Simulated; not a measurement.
Input

```yaml
crystal:
  lattice:
    - [3.1009943686, 0.0, 0.0]
    - [-1.5504971843, 2.6855399002, 0.0]
    - [0.0, 0.0, 5.0589307093]
  atoms:
    - { symbol: Li, position: [0.3333333333, 0.6666666667, 0.25] }
    - { symbol: Li, position: [0.6666666667, 0.3333333333, 0.75] }
hamiltonian:
  xc: rpbe
  pseudopotentials:
    kind: paw
    paw:
      Li: "pseudopotentials/Li.paw"
basis:
  ecutwfc: 420
  fft_grid_basis: typed
kpoints:
  mp_grid: { grid: [19, 19, 10], shift: [0, 0, 0] }
magnetization:
  spin_polarized: false
scf:
  occupations: { method: fermi_dirac, width: 0.1 }
```

Terminal output

```
Engine: dft, aarch64-unknown-linux-gnu
Pseudopotentials: kind: paw
Pseudopotential: Li, paw, valence charge 3, recommended cutoff 420 eV (normal) 
Functional definition: RPBE
  parameter kappa = 0.804
  parameter beta = 0.06672455060314922
  exchange = rpbe_x(kappa = kappa, mu = beta*pi^2/3)
  correlation = pbe_c(beta = beta)
Crystal: 2 atoms, lattice volume = 42.130 Å³
Basis set: ecut = 420 eV, 833 PW (Γ)
Bands: 7, of which v1, the nominal top of the filled ones, is band 3 counted from 1 (2 counted from 0)
Symmetry: 24 space group operations
Space group: P63/mmc (ITA 194), of the structure as read, at distance tolerance 3.5e-5 Å
k-points: 240 of 3610
Non-local potential: Li, projectors of the file, l = 0: 3, l = 1: 2, l = 2: 1
PAW form: soft (Blöchl's): semilocal exchange-correlation on the pseudo side does not see the compensation charge
PAW one-centre angular grid: Li, 110 points (default); XC on 64 Gauss nodes
Initial density: superposition of atomic densities (neutral atoms: chi_scale 0, normalization atom), corrected by the library's trained network
Initial wavefunctions: pseudopotential atomic-orbital guess
Functional: x = rpbe, c = pbe(β = 0.06672455060314922)
SCF iter   1: F=—  HF=-410.898102 eV  |F-HF|=—  |Δ(HF+E_count)|=         —  Δρ=1.19e-3  dr2=2.02e-4  ethr=1.77e-3  ⟨swp⟩=4.0  Hψ=11417  notcnv=0
SCF iter   2: F=—  HF=-410.897556 eV  |F-HF|=—  |Δ(HF+E_count)|=   5.46e-4  Δρ=5.65e-4  dr2=5.94e-5  ethr=3.37e-6  ⟨swp⟩=2.1  Hψ=4241  notcnv=0
SCF iter   3: F=—  HF=-410.897482 eV  |F-HF|=—  |Δ(HF+E_count)|=   7.39e-5  Δρ=7.12e-5  dr2=2.23e-6  ethr=9.90e-7  ⟨swp⟩=2.1  Hψ=2194  notcnv=0
iter 4 did not close the SCF: its close was put off for the readings that it lacked (scf_convergence_deferred on its scf_iter line)
SCF iter   4: F=-410.897483 eV  HF=-410.897483 eV  |F-HF|=2.01e-10  |Δ(HF+E_count)|=   1.22e-6  Δρ=1.17e-6  dr2=4.83e-10  ethr=3.71e-8  ⟨swp⟩=1.2  Hψ=1769  notcnv=0
iter 5 did not close the SCF: its close was put off for the readings that it lacked (scf_convergence_deferred on its scf_iter line)
SCF iter   5: F=-410.897483 eV  HF=-410.897483 eV  |F-HF|=4.77e-11  |Δ(HF+E_count)|=   1.14e-9  Δρ=3.07e-7  dr2=2.93e-11  ethr=8.04e-12  ⟨swp⟩=2.8  Hψ=2497  notcnv=0
SCF iter   6: F=-410.897483 eV  HF=-410.897483 eV  |F-HF|=1.71e-13  |Δ(HF+E_count)|=  5.16e-11  Δρ=9.35e-9  dr2=2.33e-14  ethr=1.00e-12  ⟨swp⟩=1.0  Hψ=4344  notcnv=0
SCF 1 converged in 6 iterations: F = -410.897483 eV  dr2 = 2.33e-14
SCF converged after 6 iterations
Free energy (F): -410.897483 eV
Harris-Foulkes:  -410.897483 eV  (|F-HF|=1.71e-13)
Internal energy: -410.865804 eV  (E = F + TS)
E sigma→0 (E₀):  -410.881643 eV
Entropy (-TS):   -0.031680 eV (-15.840 meV/atom)
Fermi energy:    0.957495 eV
--- Per-component energies (eV) ---
  E_band       = -183.904499
  E_kinetic    = 42.174996
  E_local      = -266.845453  (includes V_loc(G=0)·N_el)
  E_nonlocal   = -66.591847
  E_hartree    = 79.346848
  E_xc         = -20.229650
  E_vxc        = -25.835602  (∫ρ·V_xc dr)
  E_paw        = -43.192620  (= ΣΔE_a)
  E_vpaw       = -25.500313  (= ΣTr[D̂ρ^β])
  E_aug_tail   = 0.000023  (compensation charges beyond the density's cutoff)
  E_ewald      = -135.528101
  E_smearing   = -0.031680  (= −TS)
  E_closure    = 0.000000  (closes the sum)
  Σ components = -410.897483   (vs F -410.897483, Δ=0.00e0)
```

Time and hardware: the run behind this (2 atoms in its input) took 1.8 s of wall time on 2 threads (processor not recorded). The program was a development build.
